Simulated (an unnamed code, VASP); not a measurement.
This is a calculation of MgTe2 for the unnamed code.

File input.yaml:

```yaml
crystal:
  lattice:
    - [4.68694, 0.0234347, 0.0]
    - [0.0234347, 4.68694, 0.0]
    - [0.0, 0.0, 4.17283]
  atoms:
    - { symbol: Mg, position: [0.5, 0.5, 0.5] }
    - { symbol: Te, position: [0.0, 0.5, 0.0] }
    - { symbol: Te, position: [0.5, 0.0, 0.0] }
hamiltonian:
  xc: pbe
  pseudopotentials: { kind: paw }
kpoints:
  mp_grid: { grid: [6, 6, 7] }
scf:
  occupations: { method: fermi_dirac, width: 0.05 }
output:
  forces: true
  stress: true
  eigenvalues: true
```

Potentials or basis: unnamed-code PAW.

Command:

```console
$ dft run input.yaml --threads 2 --pin off --max-ram 5632MiB --backend cpu --events-out ev --progress --plain --runs-dir out
```

Question: Translate it to VASP 6.6.1. Potentials there: VASP PAW PBE potentials, release 64 (Mg, Te).

Answer: As run (the cutoff follows the program's own potentials):

INCAR

```
SYSTEM = MgTe2
PREC = Accurate
ENCUT = 520
EDIFF = 1E-6
ISMEAR = -1
SIGMA = 0.05
LREAL = .FALSE.
LASPH = .TRUE.
NELM = 60
ALGO = Fast
ISIF = 2
LWAVE = .FALSE.
LCHARG = .FALSE.
GGA = PE
NBANDS = 14
```

The input KPOINTS:

```
regular mesh
0
G
  6 6 7
  0 0 0
```

The input POSCAR:

```
MgTe2
1.0
    4.6869400000      0.0234347000      0.0000000000
    0.0234347000      4.6869400000      0.0000000000
    0.0000000000      0.0000000000      4.1728300000
Mg Te
1 2
Direct
    0.5000000000      0.5000000000      0.5000000000
    0.0000000000      0.5000000000      0.0000000000
    0.5000000000      0.0000000000      0.0000000000
```

Potentials or basis: VASP PAW PBE potentials, release 64 (Mg, Te).

Run with:

```console
$ cat potpaw_PBE.64/Mg/POTCAR potpaw_PBE.64/Te/POTCAR > POTCAR
$ mpirun -np 1 vasp_std > vasp.out
```

Both were run:

|  | VASP | unnamed code | unnamed code less VASP |
| --- | --- | --- | --- |
| gap on the k mesh at the Fermi level (eV) | none | none | - |
| pressure (GPa) | 0.0 | 0.0 | +0.05 |
| largest component of the traceless stress (GPa) | 0.13 | 0.13 | +0.003 |

A gap of «none» marks a metal or a gap that the smearing closes. The functional is the same, so the differences come from potentials, cutoffs and numerics. The two sets of potentials don't hold the same shells in valence.

Spin-orbit coupling is left out, which matters for the levels of Te.

Run times:

- unnamed code: 2.7 s of wall time on 2 threads of an Arm Neoverse V2, started by `dft run input.yaml --threads 2 --pin off --max-ram 5632MiB --backend cpu --events-out ev --progress --plain --runs-dir out`.

Each time is that of a single run on a host shared with other jobs, which can slow it. A run may also have computed things that aren't shown. The unnamed code was a development build. These times show the scale of the cost.
